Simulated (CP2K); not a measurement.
The system is RuN.

```
Ru N
1.0
     3.46120    0.00000    0.00000
     1.73060    2.99749    0.00000
     1.73060    0.99916    2.82606
Ru N
1 1
Direct
  0.00000 0.00000 0.00000
  0.25000 0.25000 0.25000
```

The cell comes from a database or a generator and needn't be the stable form of this composition.

Base run:

- Program: CP2K 2026.2
- Functional: HLE17
- Potentials or basis: POTENTIAL_UZH Ru GTH-PBE-q16, N GTH-PBE-q5; TZVP-MOLOPT-PBE-GTH basis
- Density cutoff: 9184 eV
- k mesh: 9 × 9 × 9
- Occupations: fermi-dirac, width 0.05 eV
- Spin: no spin polarisation

Its results: band gap on the k mesh none (metal or under the smearing width); pressure -43.5 GPa.

Question: After a change of settings the same cell gave: band gap on the k mesh none (metal or under the smearing width); pressure -42.4 GPa. Which change was it?
A. functional from HLE17 to PW91
B. functional from HLE17 to OLYP
C. functional from HLE17 to RPBE
D. functional from HLE17 to LDA

Answer: D.

Caveats: the potentials were made for another functional, which shifts forces and pressure; the basis of atomic orbitals isn't converged, which shifts pressures, moduli and gaps; the potentials were made for a functional far from this one (some runs); the cell as given lies far from equilibrium (some runs); the pressure on the cell as given is tens of GPa (some runs).

Runs at the PBE level aren't shown here.

Run times: 6 timed runs behind this (inputs of 2 atoms) took 55 s to 3 min of wall time each (median 57 s), on one thread of Arm Neoverse V1. Launch command: `OMP_NUM_THREADS=1 cp2k.psmp -i run_charges.inp -o run_charges.out`. The hosts were shared with other jobs, which can slow a run.
